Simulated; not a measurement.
Computed with DFT PBE, scalar-relativistic, plane waves, PAW. Settings: cutoff 420 eV, Γ-centred meshes spaced at most about 0.3 Å⁻¹, and about 0.25 Å⁻¹ or finer for metals (2π included), Gaussian smearing. Spin is collinear.

Temperature and zero-point effects are left out.

Question: Which of these relaxed structures of HfVS₃ is the lowest in energy?
A.
(parallel moments up to 1.0 μB)
```xyz
5
Lattice="2.9838 -3.4329 0.0000 2.9838 3.4329 0.0000 0.0000 0.0000 4.5107" Properties=species:S:1:pos:R:3 pbc="T T T"
Hf    0.0000    0.0000    2.2554
V     2.9838    0.0000    0.0000
S     2.9838    0.0000    2.2554
S     1.4919   -1.7165    0.0000
S     1.4919    1.7165    0.0000
```

B.
(parallel moments up to 3.2 μB)
```xyz
5
Lattice="4.9044 0.0000 0.0000 0.0000 4.9044 0.0000 0.0000 0.0000 4.9044" Properties=species:S:1:pos:R:3 pbc="T T T"
Hf    2.4522    2.4522    2.4522
V     0.0000    0.0000    0.0000
S     2.4522    2.4522    0.0000
S     0.0000    2.4522    2.4522
S     2.4522    0.0000    2.4522
```

C.
(parallel moments up to 2.3 μB)
```xyz
5
Lattice="3.4385 0.0000 0.0000 0.0000 3.4385 0.0000 0.0000 0.0000 7.9616" Properties=species:S:1:pos:R:3 pbc="T T T"
Hf    0.0000    0.0000    3.9808
V     1.7192    1.7192    0.0000
S     0.0000    0.0000    1.3847
S     0.0000    0.0000    6.5769
S     1.7192    1.7192    3.9808
```

Answer: C. The next of these, B, lies 0.48 eV/atom higher. Forms: C P4/mmm; B cubic perovskite type, Pm-3m; A Cmmm. Counting S atoms around Hf and V (those within 1.25 times the shortest such distance or 1.15 times the sum of covalent radii; the shortest distance is added where it is long for a bond): C has Hf 6, V 8; B has Hf 6, V 12 from 3.5 Å; A has Hf 12, V 6. All come from invented guesses.

These runs have no spin–orbit coupling, which can matter for Hf. No Hubbard U is applied to the 3d shell of V. The magnetic state reached may not be the lowest. Cells relaxed within their symmetry can be saddle points. Some candidate types were left out of the draw beforehand, so a known form may be missing.
